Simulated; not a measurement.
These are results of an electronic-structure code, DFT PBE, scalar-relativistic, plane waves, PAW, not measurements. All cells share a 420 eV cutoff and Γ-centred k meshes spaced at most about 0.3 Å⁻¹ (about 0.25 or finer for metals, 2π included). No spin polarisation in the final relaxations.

These are static total energies at zero pressure.

Compare these two cells of Sc2BN, each relaxed at this level.

1.

```cif
data_structure
_symmetry_space_group_name_H-M 'P3m1'
_symmetry_Int_Tables_number 156
_cell_length_a 3.5407
_cell_length_b 3.5407
_cell_length_c 7.1670
_cell_angle_alpha 90.000
_cell_angle_beta 90.000
_cell_angle_gamma 120.000
_cell_volume 77.81
loop_
_atom_site_label
_atom_site_type_symbol
_atom_site_symmetry_multiplicity
_atom_site_Wyckoff_symbol
_atom_site_fract_x
_atom_site_fract_y
_atom_site_fract_z
_atom_site_occupancy
Sc1 Sc 1 b 0.33333 0.66667 0.23433 1
Sc2 Sc 1 a 0.00000 0.00000 0.59806 1
B1 B 1 a 0.00000 0.00000 0.05458 1
N1 N 1 a 0.00000 0.00000 0.87324 1
```

2.

```cif
data_structure
_symmetry_space_group_name_H-M 'P4/mmm'
_symmetry_Int_Tables_number 123
_cell_length_a 3.2999
_cell_length_b 3.2999
_cell_length_c 9.8759
_cell_angle_alpha 90.000
_cell_angle_beta 90.000
_cell_angle_gamma 90.000
_cell_volume 107.54
loop_
_atom_site_label
_atom_site_type_symbol
_atom_site_symmetry_multiplicity
_atom_site_Wyckoff_symbol
_atom_site_fract_x
_atom_site_fract_y
_atom_site_fract_z
_atom_site_occupancy
Sc1 Sc 2 g 0.00000 0.00000 0.34938 1
Sc2 Sc 2 h 0.50000 0.50000 0.87066 1
B1 B 2 h 0.50000 0.50000 0.35330 1
N1 N 1 a 0.00000 0.00000 0.00000 1
N2 N 1 d 0.50000 0.50000 0.50000 1
```

Question: Which would you expect to be lower, and how large is the difference?

Answer: Cell 2 is lower, by 277 meV/atom. Cell 1 has space group P3m1 (No. 156), 19.5 Å³/atom and no gap on its mesh; cell 2 has space group P4/mmm (No. 123), 13.4 Å³/atom and no gap. Counting B or N atoms around Sc (for each partner element, those within 1.25 times its shortest distance or 1.15 times the sum of covalent radii, where it is the nearest in units of that sum or under 1.3; a plus sign parts groups by distance over the sum of covalent radii; a slash parts the counts of unlike sites), cell 1 has Sc 1+1+1/3 and cell 2 has Sc 1+4/4+4+1. The denser one is the lower, and pressure would at first widen the difference. Both come from invented guesses. A third cell relaxed alike, in R-3m, lies 0.59 eV/atom below the lower of the two.

Cells relaxed within their symmetry can be saddle points.

Time and hardware: 3 of the runs behind this (PBE cell relaxation; inputs of 4 to 8 atoms) took 2.8 to 6.3 min of wall time each, on one thread of Intel Xeon at 2.5 GHz (Skylake/Cascade Lake). Launch command: `dft run input.yaml --threads 1 --pin off --max-ram 2560MiB --backend cpu --events-out ev --progress --plain --runs-dir out`. The hosts were shared, and the program was a development build.
